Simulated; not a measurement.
**The W atom under LDA: a free atom in a box**

A free tungsten atom, as needed for binding energies. It is solved at Γ with spin polarisation and no symmetry, from 2 unpaired electrons. The moment is free to change.

Program: an electronic-structure code. Level of theory: DFT LDA (PW92), plane waves (420 eV) with PAW, scalar-relativistic; PBE-made PAW files. These are calculated values, not measurements.

## Step 1: The system in its box

A box of 14.0 × 14.4 × 14.8 Å, with unequal sides, keeps the periodic images far apart.

Coordinates:

```xyz
1
Lattice="14.0000 0.0000 0.0000 0.0000 14.4000 0.0000 0.0000 0.0000 14.8000" Properties=species:S:1:pos:R:3 pbc="T T T"
W     7.0000    7.2000    7.4000
```

## Step 2: Start with 2 unpaired electrons

input.yaml

```yaml
crystal:
  lattice:
    - [14.0, 0.0, 0.0]
    - [0.0, 14.4, 0.0]
    - [0.0, 0.0, 14.8]
  atoms:
    - { symbol: W, position: [0.5, 0.5, 0.5], spin: 2.0 }
  symmetry: { detect: false, time_reversal: true }
hamiltonian:
  xc: lda
  pseudopotentials:
    kind: paw
    paw:
      W: "pseudopotentials/W.paw"
basis:
  ecutwfc: 420
  fft_grid_basis: typed
kpoints:
  mp_grid: { grid: [1, 1, 1], shift: [0, 0, 0] }
magnetization:
  spin_polarized: true
scf:
  occupations: { method: fermi_dirac, width: 0.01 }
```

What it wrote (excerpt; [...] marks lines left out):

```text
Warning: <dir> the record states the generating functional pbe (its physics header spells it `PBE`), which answers neither for hamiltonian.xc's functional nor for the lda family's — results may be inconsistent (PPs are generated against a specific XC)
Warning: RAYON_NUM_THREADS=2 ignored (pool sized by the plan → 2); use --threads N
[...]
Pseudopotentials: kind: paw
Pseudopotential: W, paw, valence charge 14, recommended cutoff 420 eV (normal), <dir>
Functional definition: SPW92
[...]
Crystal: 1 atoms, lattice volume = 2983.680 Å³
Basis set: ecut = 420 eV, 58327 PW (Γ)
Bands: 12, of which v1, the nominal top of the filled ones, is band 7 counted from 1 (6 counted from 0)
Symmetry: 1 space group operations
k-points: 1
[...]
Starting moments: Σ|m| = 2 μB on 1 of 1 site
[...]
SCF iter   1: F=—  HF=-10119.545142 eV  |F-HF|=—  |Δ(HF+E_count)|=         —  Δρ=5.49e-3 (↑5.49e-3 ↓5.13e-3)  dr2=1.35e-2  dr2_m=7.72e-1  M=4.000 μB ∫|m|=4.004 μB  β_m=0.30  ethr=8.66e-5  ⟨swp⟩=2.0  Hψ=196  notcnv=0
[...]
spin=Collinear: Resta preconditioning applied to the charge; magnetization (m = ρ↑ − ρ↓) channel mixes plain (no charge-response kernel on spin).
[...]
SCF iter  22: F=-10119.665814 eV  HF=-10119.665814 eV  |F-HF|=1.82e-12  |Δ(HF+E_count)|=  1.82e-12  Δρ=3.35e-11 (↑3.35e-11 ↓5.66e-12)  dr2=7.02e-17  dr2_m=7.97e-18  M=6.000 μB ∫|m|=6.004 μB  ethr=1.00e-12  ⟨swp⟩=1.0  Hψ=56  notcnv=0
[...]
iteration 22: the least curvature of the free energy that was read at this close is 0.875 (0.955 in the run's own bands): not negative
SCF converged after 22 iterations
Magnetization: 6.0000 μB (10.0000 up, 4.0000 down)
Absolute magnetization: 6.0038 μB (∫|ρ↑−ρ↓|, with the PAW one-centre terms)
Spin contamination: 0.0007 ħ² per cell (⟨S²⟩ above its minimum at these occupations)
Per-site moments (μB) at R_I (Å): [(5.999947835869642, 5.775)]
Free energy (F): -10119.665814 eV
[...]
E sigma→0 (E₀):  -10119.665814 eV
Fermi energy:    -3.700677 eV
[...]
--- Band table (eV) ---
  k-point 0 ↑: bands = ["-77.2590", "-41.7652", "-41.7652", "-41.7652", "-5.8177", "-4.0781", "-4.0781", "-4.0781", "-4.0781", "-4.0781", "-1.3792", "-1.3786"]
[...]
```

It took 43 s on 2 threads of an Arm CPU, shared host; peak memory 1.4 GiB.

## Step 3: Summary of results

| quantity | value |
| --- | --- |
| start 2: end moment | 6.00 μB |
| gap between levels | 0.74 eV |
| above bcc | 10.18 eV/atom |

**Reading.** Started at 2 μB, the atom ends with 6.00 μB. It lies 10.18 eV above the element's usual form at the same level (bcc, from a run of its own). If this is the atom's lowest state, that is the cohesive energy, without zero-point motion or spin-orbit coupling.

These are semilocal Kohn-Sham gaps, which aren't the measured quantity. Such gaps usually fall short of the measured ones.
